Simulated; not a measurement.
The guess for In3GaAs4 was proposed by analogy with related compounds (R3m, No. 160). Its size is a guess.

```cif
data_structure
_symmetry_space_group_name_H-M 'P 1'
_symmetry_Int_Tables_number 1
_cell_length_a 13.9767
_cell_length_b 13.9767
_cell_length_c 13.9767
_cell_angle_alpha 17.341
_cell_angle_beta 17.341
_cell_angle_gamma 17.341
_cell_volume 211.66
loop_
_atom_site_label
_atom_site_type_symbol
_atom_site_fract_x
_atom_site_fract_y
_atom_site_fract_z
_atom_site_occupancy
In1 In 0.50000 0.50000 0.50000 1
In2 In 0.75000 0.75000 0.75000 1
In3 In 0.25000 0.25000 0.25000 1
Ga1 Ga 0.00000 0.00000 0.00000 1
As1 As 0.18750 0.18750 0.18750 1
As2 As 0.43750 0.43750 0.43750 1
As3 As 0.93950 0.93950 0.93950 1
As4 As 0.68750 0.68750 0.68750 1
```

These are results of DFT PBE, scalar-relativistic, plane waves, PAW, not measurements. Cutoff 420 eV, Gaussian smearing, Γ-centred meshes. Cell and atoms relax first on a coarse mesh, the cell is then made exact in the group found at 0.06 to 0.08 Å, and last on a converged mesh; the steps can't lower the symmetry of their start. No spin polarisation.

A guess keeps its type if space group and coordination stay and the shape of the cell changes little (axis ratios within about 15 %, angles within 6°); the volume may change.

Q: Will the relaxed cell still be of the starting type?

A: It keeps its type. The symmetry stays R3m (No. 160). The volume per atom grows by 6.4 %, from 26.5 to 28.1 Å³. The shortest distance goes from 2.50 Å (Ga–As) to 2.49 Å (Ga–As). The ratio c/a of the conventional cell changes by a factor of 1.00. Counting neighbours within 15 % of an atom's shortest distance, the start has As 4, Ga 4, In 4 and the end As 4, Ga 4, In 4.

Formation energies are uncorrected and refer to the elements' standard structures at the same level.

Q: At what energy does it end?

A: −0.25 eV/atom.

The last run used a 12×12×12 mesh for its 8-atom cell and Gaussian smearing of 0.10 eV. The reference form of As is held partly by dispersion forces, which this level lacks. A structure relaxed within its symmetry needn't be a true minimum. Another cell of the same search, in I-42m, lies 13 meV/atom lower, so this cell isn't the stable form at this level.

Cost: 3 of the runs behind this (PBE cell relaxation; inputs of 8 atoms) took 2.5 to 8.4 min of wall time each, on 1 to 4 threads of Arm Neoverse V1. Launch command of the longest: `dft run input.yaml --threads 4 --pin off --max-ram 10240MiB --backend cpu --events-out ev --progress --plain --runs-dir out`. The hosts were shared, so the times are rough. The program was a development build.
